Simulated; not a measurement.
The elements of this relaxed trial crystal are hidden behind letters.

```
lattice vectors (Å)
   4.3801    0.0000    0.0000
   0.0000    4.3801    0.0000
   0.0000    0.0000    4.3801
fractional positions
X 0.5000 0.5000 0.5000
Z 0.5000 0.0000 0.0000
Z 0.0000 0.0000 0.5000
Z 0.0000 0.5000 0.0000
Q 0.0000 0.5000 0.5000
Q 0.5000 0.5000 0.0000
Q 0.0000 0.0000 0.0000
Q 0.5000 0.0000 0.5000
```

The calculation used DFT PBE, scalar-relativistic, plane waves, PAW. The final run on the 8-atom cell used 420 eV, a Γ-centred 8×8×8 mesh, 0.10 eV smearing and no spin polarisation.

```
Space group                              : Pm-3m (No. 221)
Conventional cell                        : a = 4.380 Å
Volume per atom                          : 10.50 Å³
Density                                  : 12.78 g/cm³
Energy over the elements                 : −1.08 eV/atom
Gap on the 8×8×8 mesh of the 8-atom cell : 0 eV (a metal)
```

Energies are uncorrected and count from the elements' standard states at the same level.

Task: X is a d-block element of period 4, Z is a d-block element of period 6 and Q is a p-block element of period 2. Which elements are they?

Result: X = Ti, Z = Ta, Q = N, so the formula is Ta3TiN4. Density times volume gives a mean mass of 12.78 × 10.50/1.6605 = 80.8 u per atom, and this set has 80.8 u. Around Ti lie 6 N at 2.19 Å and 12 Ta at 3.10 Å; around Ta lie 6 N at 2.19 Å, 4 Ti at 3.10 Å and 8 Ta at 3.10 Å; N on a site of symmetry 4/mmm has 2 Ti at 2.19 Å and 4 Ta at 2.19 Å; 1 more site not described. Other sets within the hints have nearly the same mass, so mass alone doesn't settle it; this one was computed.

Spin–orbit coupling, which can matter for Ta, is left out. A structure relaxed within its symmetry needn't be a true minimum. Another cell of Ta3TiN4 relaxed alike but with spin, in P-6m2, lies 122 meV/atom lower, so this cell isn't the stable form at this level.

Wall-clock times with 8 atoms in the input, where recorded: PBE single point, 23 s; PBE cell relaxation (3 runs), 53 s to 10 min each. They ran on one thread of AMD EPYC (Zen 3). Launch command: `dft run input.yaml --threads 1 --pin off --max-ram 2560MiB --backend cpu --events-out ev --progress --plain --runs-dir out`. This isn't a like-for-like benchmark. The hosts were shared, and the program was a development build.
